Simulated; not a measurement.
BiSCl (Janus 2H monolayer), relaxed with r2SCAN: 5 runs in a PAW code, each a construction of maximally localised Wannier functions. In-plane lattice: a = 3.916 Å, b = 3.916 Å, γ = 120.0°; thickness between the outer nuclei 3.44 Å. Around Bi lie 3 S at 2.73 Å and 3 Cl at 2.96 Å; around S lie 3 Bi at 2.73 Å; around Cl lie 3 Bi at 2.96 Å. No magnetic order and no zero-point or thermal motion; the cell was built from a prototype and may be hypothetical.

```yaml
crystal:
  lattice:
    - [3.91619, 0.00000, 0.00000]
    - [-1.95810, 3.39152, 0.00000]
    - [0.00000, 0.00000, 30.27080]
  atoms:
    - { symbol: Bi, position: [0.33333, 0.66667, 0.30147] }
    - { symbol: S, position: [0.66667, 0.33333, 0.35214] }
    - { symbol: Cl, position: [0.66667, 0.33333, 0.23834] }
```
The sheet repeats along a and b alone.

Windows count from the top of the filled bands; a dash means that no such window was set (without an outer window there is no disentanglement).

| functional | SCF mesh | trial orbitals | functions | mesh | window (eV) | frozen (eV) | Ω total (Å²) | Ω invariant (Å²) | largest spread (Å²) | least projectability | interpolation miss of the model's filled bands (eV, to the nearest computed level) |
| --- | --- | --- | --- | --- | --- | --- | --- | --- | --- | --- | --- |
| PBE | 6×6×1 | Cl p, S p | 6 | 6×6×1 | – | – | 15.87 | 15.54 | 3.23 | 0.64 | 0.012 |
| r2SCAN | 6×6×1 | Cl s, Cl p, S s, S p | 8 | 6×6×1 | – | – | 17.13 | 15.73 | 3.44 | 0.50 | 0.012 |
| r2SCAN | 6×6×1 | Cl p, S p | 6 | 6×6×1 | – | – | 15.57 | 15.26 | 3.18 | 0.64 | 0.011 |
| PBE+SOC | 6×6×1 | Cl s, Cl p, S s, S p | 16 | 6×6×1 | – | – | 35.52 | 32.47 | 3.49 | 0.51 | – |
| PBE+SOC | 6×6×1 | Cl p, S p | 12 | 6×6×1 | – | – | 32.52 | 31.57 | 3.32 | 0.58 | – |

Only the levels marked +SOC include spin-orbit coupling.

Run times: 5 timed runs behind this (inputs of 3 atoms) took 5.8 to 11 s of wall time each (median 8.8 s), on one NVIDIA H100 GPU, with 2 threads of AMD EPYC 7R13 (Zen 3). The hosts were shared with other jobs. The program was a development build.
